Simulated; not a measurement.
SrTe, relaxed from a PbO-type start to space group Pm-3m (read at 0.02 Å), explained

The computed numbers are results of PBEsol, scalar-relativistic (no spin polarisation) in a plane-wave PAW code at 420 eV, Γ-centred 6×6×8 mesh, 0.05 eV Gaussian smearing. The datasets are the program's generated set soft_2.

This is a trial structure: the heavier alkaline earths' oxides and chalcogenides take the rock-salt structure.

The relaxed structure (symmetry read at 0.01 Å). Symmetry: Pm-3m, No. 221, cubic system. The conventional cell has a = 4.014 Å, b = 4.014 Å, c = 4.014 Å, α = 90.00°, β = 90.00°, γ = 90.00°. Around Sr (site symmetry m-3m) lie 8 Te at 3.48 Å. Te (site symmetry m-3m) is surrounded by 8 Sr at 3.48 Å. (Shells end 15 % past the nearest neighbour.)

Q: Should it be a metal or an insulator?

A: Formal charges Sr²⁺, Te²⁻ balance and leave closed shells on every ion, so a band insulator is expected, and the gap is 0.31 eV.

Q: What fixes the bond lengths?

A: Shannon's ionic radii give a check on the bond lengths: Sr²⁺ with 8 neighbours 1.26 Å + Te²⁻ 2.21 Å (six-fold value) = 3.47 Å against a computed mean of 3.48 Å. Sums and bonds agree within 3 %, so ion sizes set the bond lengths.

Q: How stiff is it, in energy terms?

A: B0·V0 = 39.4 GPa × 32.35 Å³ = 7.95 eV/atom sets the scale: near the minimum ΔE ≈ ½ B0 V0 x², with x = V/V0 − 1, and a pressure of 0.4 GPa squeezes the volume by about 1 %. At the ends of the curve: x = −4.0 % predicts 6.4 meV/atom and the run gives 6.8; x = +4.0 % predicts 6.4 meV/atom and the run gives 5.9. Compression costs more and expansion less than the parabola says, since the crystal stiffens as it shrinks; B0′ measures that.

All results together:

```
Volume                                                : 32.35 Å³/atom
Band gap                                              : 0.31 eV
Smallest direct gap                                   : 0.31 eV
Formation energy from the elements (0 K, uncorrected) : -1.53 eV/atom
Bulk modulus (Birch–Murnaghan)                        : 39 GPa
Pressure derivative B0′                               : 4.3
Shear modulus (Hill)                                  : 15.5 GPa
Young's modulus                                       : 41 GPa
Poisson's ratio                                       : 0.33
Elastically stable                                    : yes
```

For elements this heavy, spin–orbit coupling would shift levels and gaps; it isn't included here. Spin–orbit coupling shifts the heavy anion's p levels by more than this gap and may close it.

Wall times with 4 atoms in the input, where recorded: PBEsol fixed-volume relaxation (4 runs), 12 to 13 s each; PBEsol single point, 23 s; PBEsol elastic-constant run, 67 s. They ran on 4 threads (processor not recorded). Each time covers all that its run computed. The program was a development build.
